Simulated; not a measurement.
## Li started on a B site in zincblende BN, 64 atoms, charge −1

The calculation used DFT, PBEsol, PAW, plane waves.

Command:

```sh
dft run in.yaml --threads 7 --pin off --max-ram 13300MiB --runs-dir r --events-out ev --progress --plain
```

The input less its lattice and atoms (starting moments on atoms near the defect: 1 μB in all):

```yaml
crystal:
  symmetry: { detect: false }
kpoints:
  mp_grid: { grid: [1, 1, 1], shift: [0.25, 0.25, 0.25] }
hamiltonian:
  xc: pbesol
total_charge: -1
magnetization:
  spin_polarized: true
scf:
  occupations: { method: fermi_dirac, width: 0.01 }
relax:
  f_tol: 0.03
  max_steps: 80
  escape_saddle: false
  adjacent_minimum: "off"
output:
  forces: true
  eigenvalues: true
  populations: true
  charged_corrections: { epsilon: 7.1 }
```

Start:

```
B Li N
1.0
     7.21159    0.00000    0.00000
     0.00000    7.21159    0.00000
     0.00000    0.00000    7.21159
B Li N
31 1 32
Direct
  0.99809 0.99766 0.00010
  0.00022 0.00110 0.49921
  0.99358 0.50049 0.99914
  0.99970 0.49766 0.50122
  0.50085 0.99731 0.00012
  0.49918 0.00284 0.49968
  0.49956 0.50091 0.00307
  0.24538 0.25250 0.99914
  0.25227 0.24612 0.49854
  0.25455 0.75350 0.00473
  0.24836 0.75151 0.50292
  0.74808 0.24888 0.00101
  0.74931 0.25389 0.50017
  0.74955 0.74962 0.99639
  0.74656 0.74567 0.49705
  0.24758 0.99946 0.24747
  0.25408 0.00066 0.75504
  0.25036 0.50102 0.25799
  0.24932 0.49791 0.74896
  0.75273 0.00239 0.25310
  0.74801 0.00073 0.74698
  0.74881 0.50348 0.25198
  0.74584 0.50681 0.75209
  0.99805 0.24979 0.24953
  0.99394 0.24633 0.75422
  0.99934 0.74632 0.25175
  0.00288 0.75062 0.75500
  0.50040 0.24839 0.25051
  0.49857 0.24809 0.75154
  0.49799 0.74936 0.24894
  0.50441 0.75308 0.75299
  0.49974 0.49689 0.50088
  0.12267 0.12293 0.12999
  0.12090 0.12354 0.62859
  0.12807 0.62520 0.12743
  0.12939 0.62213 0.62610
  0.62504 0.12736 0.12496
  0.62342 0.12079 0.62557
  0.62203 0.62144 0.12633
  0.62683 0.62623 0.62291
  0.37830 0.37869 0.12116
  0.37898 0.37341 0.62808
  0.37723 0.87731 0.11976
  0.37414 0.88033 0.62856
  0.87129 0.37889 0.12388
  0.87658 0.37186 0.62646
  0.86520 0.87871 0.12605
  0.87656 0.87025 0.62576
  0.37450 0.12195 0.37863
  0.37300 0.12317 0.87231
  0.37511 0.62263 0.37189
  0.37706 0.62216 0.87421
  0.87713 0.12624 0.37634
  0.87400 0.12586 0.87586
  0.87654 0.62161 0.37437
  0.87495 0.62318 0.87356
  0.12508 0.37596 0.37412
  0.12092 0.36949 0.87491
  0.13149 0.87082 0.37186
  0.12515 0.87323 0.87460
  0.62634 0.37841 0.37219
  0.62478 0.37612 0.87874
  0.62545 0.87651 0.37446
  0.62310 0.87510 0.87362
```

Steps:

| step | energy less the first (eV) | largest force component (eV/Å) |
| --- | --- | --- |
| start | 0.000 | 4.658 |
| 1 | -2.537 | 2.150 |
| 2 | -2.831 | 1.808 |
| 3 | -3.403 | 0.340 |
| 4 | -3.415 | 0.082 |
| 5 | -3.416 | 0.010 |

A structure on the way, about -2.83 eV from the start:

```xyz
64
Lattice="7.2116 0.0000 0.0000 0.0000 7.2116 0.0000 0.0000 0.0000 7.2116" Properties=species:S:1:pos:R:3 pbc="T T T"
B     7.2111    0.0020    0.0087
B     7.2094    7.2045    3.6171
B     0.0006    3.6102    7.2115
B     7.2110    3.5999    3.6007
B     3.6032    7.2079    7.2096
B     3.6018    0.0017    3.6071
B     3.6013    3.6000    0.0055
B     1.8065    1.8097    0.0110
B     1.7999    1.8023    3.6384
B     1.8088    5.3983    0.0036
B     1.8232    5.3925    3.5604
B     5.3970    1.8161    0.0001
B     5.3953    1.8143    3.6342
B     5.4015    5.4050    0.0133
B     5.3761    5.3765    3.6814
B     1.8049    0.0056    1.8168
B     1.8092    7.2068    5.4031
B     1.8055    3.6199    1.8066
B     1.8344    3.5650    5.3828
B     5.3907    7.2060    1.8283
B     5.4089    0.0043    5.4122
B     5.3921    3.6206    1.8231
B     5.3741    3.6578    5.3776
B     0.0065    1.8173    1.8268
B     7.2051    1.8105    5.4087
B     7.2059    5.4005    1.8206
B     0.0036    5.3998    5.4029
B     3.5785    1.7969    1.8061
B     3.5893    1.8219    5.3932
B     3.5670    5.3993    1.8183
B     3.6837    5.3844    5.3872
Li    3.5027    3.6821    3.6514
N     0.8992    0.9093    0.9116
N     0.8859    0.8831    4.5130
N     0.8914    4.5072    0.8994
N     0.9315    4.4997    4.4945
N     4.4992    0.8937    0.9059
N     4.5028    0.8951    4.5106
N     4.4950    4.5051    0.9196
N     4.5774    4.5406    4.5501
N     2.7037    2.7105    0.9195
N     2.6121    2.5685    4.5663
N     2.6979    6.3210    0.8982
N     2.7083    6.2931    4.5023
N     6.3147    2.7087    0.9056
N     6.3241    2.7068    4.5106
N     6.3108    6.3135    0.9174
N     6.3298    6.3251    4.5200
N     2.6991    0.9038    2.7129
N     2.7018    0.8915    6.3281
N     2.6025    4.5755    2.5606
N     2.7078    4.5007    6.3022
N     6.3168    0.8968    2.7136
N     6.3094    0.9066    6.3246
N     6.3104    4.5026    2.7157
N     6.3321    4.5183    6.3342
N     0.9140    2.7105    2.7166
N     0.8993    2.7038    6.3184
N     0.8957    6.3149    2.7035
N     0.9099    6.3088    6.3164
N     4.6229    2.5514    2.5612
N     4.4996    2.7074    6.3286
N     4.4954    6.3053    2.7145
N     4.5183    6.3263    6.3339
```

End:

```
B Li N
1.0
     7.21159    0.00000    0.00000
     0.00000    7.21159    0.00000
     0.00000    0.00000    7.21159
B Li N
31 1 32
Direct
  0.99955 0.99963 0.00046
  0.99948 0.99937 0.50169
  0.99947 0.50084 0.00018
  0.99982 0.49942 0.50023
  0.49954 0.99929 0.00009
  0.49967 0.99923 0.50020
  0.49967 0.49938 0.00004
  0.24968 0.24938 0.00075
  0.24957 0.24920 0.50365
  0.24985 0.74947 0.99954
  0.25075 0.74897 0.49805
  0.74913 0.24992 0.99972
  0.74885 0.25029 0.50025
  0.74967 0.74977 0.00042
  0.74893 0.74903 0.50477
  0.24970 0.99994 0.25021
  0.24984 0.99873 0.75030
  0.24955 0.50277 0.24999
  0.25073 0.49712 0.74983
  0.74913 0.99891 0.25073
  0.74967 0.99962 0.75058
  0.74889 0.49941 0.25107
  0.74892 0.50395 0.74985
  0.00035 0.25008 0.25089
  0.99903 0.24968 0.75023
  0.99903 0.74941 0.25050
  0.00014 0.74943 0.75026
  0.50088 0.24924 0.25006
  0.49609 0.24885 0.75123
  0.49616 0.75043 0.24964
  0.50433 0.74889 0.74972
  0.49388 0.50426 0.50512
  0.12485 0.12492 0.12574
  0.12242 0.12221 0.62589
  0.12243 0.62507 0.12303
  0.12550 0.62436 0.62518
  0.62521 0.12287 0.12369
  0.62476 0.12457 0.62570
  0.62478 0.62489 0.12537
  0.63882 0.63776 0.63857
  0.37494 0.37491 0.12534
  0.36123 0.35847 0.63965
  0.37461 0.87741 0.12279
  0.37538 0.87469 0.62529
  0.87687 0.37411 0.12369
  0.87498 0.37512 0.62555
  0.87484 0.87493 0.12575
  0.87747 0.87714 0.62583
  0.37494 0.12452 0.37574
  0.37461 0.12198 0.87821
  0.36120 0.63888 0.35920
  0.37538 0.62447 0.87552
  0.87687 0.12289 0.37492
  0.87483 0.12494 0.87574
  0.87499 0.62473 0.37594
  0.87747 0.62502 0.87795
  0.12512 0.37516 0.37598
  0.12284 0.37405 0.87766
  0.12285 0.87684 0.37485
  0.12499 0.87469 0.87550
  0.63908 0.35982 0.36057
  0.62453 0.37498 0.87578
  0.62455 0.87495 0.37579
  0.62523 0.87727 0.87808
```

Self-consistency was reached.

Time: 38 s of wall time on 7 threads of a Neoverse-V2 processor, on a host shared with other runs; peak host memory 1.2 GiB.

(1) How much energy did the relaxation gain, and which atom moved most?

The moment started at 1 μB and ended at 1.0 μB; no other spin state is shown. The one k point has no symmetry partners, which can distort the end along one axis.

## Answers

(1) 3.42 eV in 5 steps, from a start with small random displacements; atom 42 (N) moved 0.19 Å, the median atom 0.03 Å (drift of the whole cell removed).
